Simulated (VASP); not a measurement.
Here is a VASP 6.6.1 calculation.

The input INCAR:

```
SYSTEM = HfS2
PREC = Accurate
ENCUT = 520
EDIFF = 1E-7
ISMEAR = 0
SIGMA = 0.1
LREAL = .False.
LASPH = .True.
NELM = 100
ALGO = Normal
ISIF = 2
LWAVE = .False.
LCHARG = .True.
LDIPOL = .True.
IDIPOL = 3
DIPOL = 0.5 0.5 0.302
GGA = PS
LELF = .True.
LVHAR = .True.
LVACPOTAV = .True.
NBANDS = 18
```

File KPOINTS:

```
Automatic mesh
0
Gamma
  6 6 1
  0 0 0
```

Contents of POSCAR:

```
HfS2
1.0
    3.6021536425      0.0000000000      0.0000000000
   -1.8010768213      3.1195565628      0.0000000000
    0.0000000000      0.0000000000     29.8493557600
Hf S
1 2
Direct
    0.3333333333      0.6666666667      0.3015140451
    0.6666666667      0.3333333333      0.3498301119
    0.0000000000      0.0000000000      0.2531979784
```

Potentials or basis: VASP PAW PBE potentials, release 64 (Hf_pv, S).

Command:

```bash
$ cat potpaw_PBE.64/Hf_pv/POTCAR potpaw_PBE.64/S/POTCAR > POTCAR
$ mpirun -np 1 vasp_std > vasp.out
```

Question: What does it give for the largest force?

Answer: 0.048 eV/Å.

Question: What does it give for the band gap on the k mesh?

Answer: 1.14 eV, indirect (least direct gap 1.98 eV).

Question: Predict the ionisation potential of the upper face.

Answer: 6.31 eV.

Forces in eV/Å, atoms in the order of the input:
```
Hf   0.000  0.000  0.000
S    0.000  0.000 -0.048
S    0.000  0.000  0.048
```

Caveat: the PAW data sets were made with another functional, which shifts forces and pressure a little; spin-orbit coupling is left out, which moves the levels of the heavy elements. Expect the measured gap to be larger: semilocal functionals such as PBEsol lack the derivative discontinuity.

Cost: the PBEsol single point behind this (3 atoms in its input) needed 81 s of wall time on one MPI rank of Intel Xeon Platinum 8259CL (Skylake/Cascade Lake). The host was shared with other jobs.
